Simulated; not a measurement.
4 guesses for Sn2Te and where they end

These are results of DFT PBE, scalar-relativistic, plane waves, PAW, not measurements. All cells share a 420 eV cutoff and Γ-centred k meshes spaced about 0.3 Å⁻¹ or finer (0.25 for metals, 2π included). No spin polarisation in the final relaxations.

Each guess was relaxed in cell and atoms at zero pressure, within the symmetry of its start. All energies are static (0 K, no zero-point motion). Coordination counts Te atoms around Sn (those within 1.25 times the shortest such distance or 1.15 times the sum of covalent radii, 1.27 where that leaves under three; a plus sign parts nearer from farther groups; the shortest distance is added where it exceeds 1.18 times the sum of covalent radii; a slash parts the counts of unlike sites).

```tsv
guess	made from	start group	V start (Å³/atom)	end group	V end (Å³/atom)	coordination at the end	gap on mesh (eV)	E over the lowest end (meV/atom)
1	a cell proposed by chemical analogy	P-3m1	28.8	P-3m1 (anti-cadmium iodide)	30.9	Sn 3	0	99
2	a cell proposed by chemical analogy	P-3m1	28.8	P-3m1	36.7	Sn 1/3	0	118
3	a cell proposed by chemical analogy	P-3m1	28.8	P-3m1	31.7	Sn 3/3+1 from 4.5 Å/6	0	0
4	a cell proposed by chemical analogy	P4/nmm	28.8	?	?	?	?	?
```

Guess 4 as it starts:

```yaml
crystal:
  lattice:
    - [4.50000, 0.00000, 0.00000]
    - [0.00000, 4.50000, 0.00000]
    - [0.00000, 0.00000, 8.53000]
  atoms:
    - { symbol: Sn, position: [0.50000, 0.00000, 0.71000] }
    - { symbol: Sn, position: [0.50000, 0.50000, 0.00000] }
    - { symbol: Sn, position: [0.00000, 0.00000, 0.00000] }
    - { symbol: Sn, position: [0.00000, 0.50000, 0.29000] }
    - { symbol: Te, position: [0.00000, 0.50000, 0.70000] }
    - { symbol: Te, position: [0.50000, 0.00000, 0.30000] }
```

Question: Predict the end of this guess and its energy over the lowest end.

Answer: It ends in space group P4/nmm (No. 129), with a = 4.486 Å, c = 9.216 Å, 30.9 Å³/atom and no gap. It lies 95 meV/atom over the lowest end, above guess 3 and within the noise of guess 1. Counting Te atoms around Sn, this end has Sn 4 from 3.9 Å/5 and the lowest (guess 3) has Sn 3/3+1 from 4.5 Å/6.

```
CELL_PARAMETERS angstrom
4.48622 0.00000 0.00000
0.00000 4.48622 0.00000
0.00000 0.00000 9.21640
ATOMIC_POSITIONS crystal
Sn 0.50000 0.00000 0.67718
Sn 0.50000 0.50000 0.00000
Sn 0.00000 0.00000 0.00000
Sn 0.00000 0.50000 0.32282
Te 0.00000 0.50000 0.65875
Te 0.50000 0.00000 0.34125
```

Energies over the elements count from the elements' standard structures at the same level, with no fitted energy shifts. The references include grey tin.

Question: Is the lowest end bound against the elements?

Answer: Yes: its formation energy is −0.14 eV/atom. It lies below the elements, which doesn't yet make it stable against other compounds or structures.

The k mesh leaves some 4 meV/atom of noise in the energy of each metallic cell. These runs have no spin–orbit coupling, which can matter for Te. The zero gap of P-3m1 at 31.7 Å³/atom, P-3m1 at 36.7 Å³/atom may come from the functional, which often closes small gaps, or the cell may be a true semimetal. The reference form of Te is held partly by dispersion forces, which this level lacks. Cells relaxed within their symmetry can be saddle points; a later kick test found a lower structure for Sn2Te P-3m1. A lower structure may well exist outside this small set. Some candidate types were left out of the draw beforehand, so a known form may be missing.

The lowest end looks like a partial separation into tin telluride and tin. One of its Sn sites has six Te neighbours, as in rock-salt SnTe, while another has none nearer than 4.5 Å and must bond essentially to other Sn. The electron count suggests why: Te needs only two electrons to fill its p shell, so Sn2Te has Sn valence electrons left over for Sn–Sn bonding. Gathering these in tin-rich layers lets the remaining Sn approach the divalent state and bond more fully to Te.

Separation alone doesn't set the energy, however. Guess 4 also has a Te-poor Sn site, yet it lies 95 meV/atom higher; its Te-bonded Sn has five Te neighbours and its tin layer is a square net, and either difference may contribute. Since SnTe is the established compound of this system, the binding against the elements probably reflects SnTe-like bonding more than any special stability of Sn2Te, and decomposition into SnTe and Sn is the decisive test still missing.

Time and hardware: 8 of the runs behind this (PBE cell relaxation; inputs of 3 to 9 atoms) took 5.9 s to 2.2 min of wall time each (median 53 s), on one thread of Intel Xeon 6975P-C (Granite Rapids). Launch command: `dft run input.yaml --threads 1 --pin off --max-ram 2560MiB --backend cpu --events-out ev --progress --plain --runs-dir out`. The hosts were shared with other jobs. The program was a development build.
